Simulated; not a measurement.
Theory: DFT PBE, scalar-relativistic, plane waves, PAW. All cells share a 420 eV cutoff and Γ-centred k meshes spaced about 0.3 Å⁻¹ or finer (0.25 for metals, 2π included). No spin polarisation.

All energies are static (0 K, no zero-point motion).

Two relaxed structures of GaBiO2:

A.

```
CELL_PARAMETERS angstrom
0.00000 2.67711 6.61639
1.71011 0.00000 6.61639
1.71011 2.67711 0.00000
ATOMIC_POSITIONS crystal
Ga 0.50000 0.50000 0.50000
Bi 0.25000 0.25000 0.25000
O 0.58334 0.58334 0.91666
O 0.91666 0.91666 0.58334
```

B.

```
CELL_PARAMETERS angstrom
1.59376 0.92016 6.81225
-1.59376 0.92016 6.81225
0.00000 -1.84032 6.81225
ATOMIC_POSITIONS crystal
Ga 0.00000 0.00000 0.00000
Bi 0.50000 0.50000 0.50000
O 0.38166 0.38166 0.38166
O 0.61834 0.61834 0.61834
```

Problem. Which form is favoured at zero pressure, and by what margin per atom?

Solution. B is lower, by 173 meV/atom. A has space group F222 (No. 22), 15.1 Å³/atom and no gap on its mesh; B has the delafossite type, space group R-3m (No. 166), 15.0 Å³/atom and no gap. Counting O atoms around Bi and Ga (those within 1.25 times the shortest such distance or 1.15 times the sum of covalent radii, 1.27 where that leaves under three; a plus sign parts nearer from farther groups; the shortest distance is added where it exceeds 1.18 times the sum of covalent radii), A has Ga 4, Bi 4+4 from 2.8 Å and B has Ga 6, Bi 2. In A, around Ga lie 4 O at 1.93 Å; Bi has 4 O at 2.79 Å and 4 Bi at 3.18 Å; O is surrounded by 2 Ga at 1.93 Å, 2 Bi at 2.79 Å and 2 O at 2.79 Å. In B, around Ga lie 6 O at 2.09 Å; Bi has 2 O at 2.42 Å; around O lie 3 Ga at 2.09 Å, 1 Bi at 2.42 Å and 3 O at 2.70 Å. Both come from trial cells of a structure search.

Spin–orbit coupling, which can matter for Bi, is left out. With atoms moved at random, B came back. A had no clear such test and can be a saddle point.

Wall times, where recorded: PBE phonon run, 2.6 min on 3 threads; PBE cell relaxation (2 runs, 4 atoms), 4.8 to 6.7 min each on one thread. They ran on AMD EPYC 7R43 (Zen 3). Launch command of the longest: `dft run input.yaml --threads 1 --pin off --max-ram 2560MiB --backend cpu --events-out ev --progress --plain --runs-dir out`. Each time covers all that its run computed. The hosts were shared, and the program was a development build.
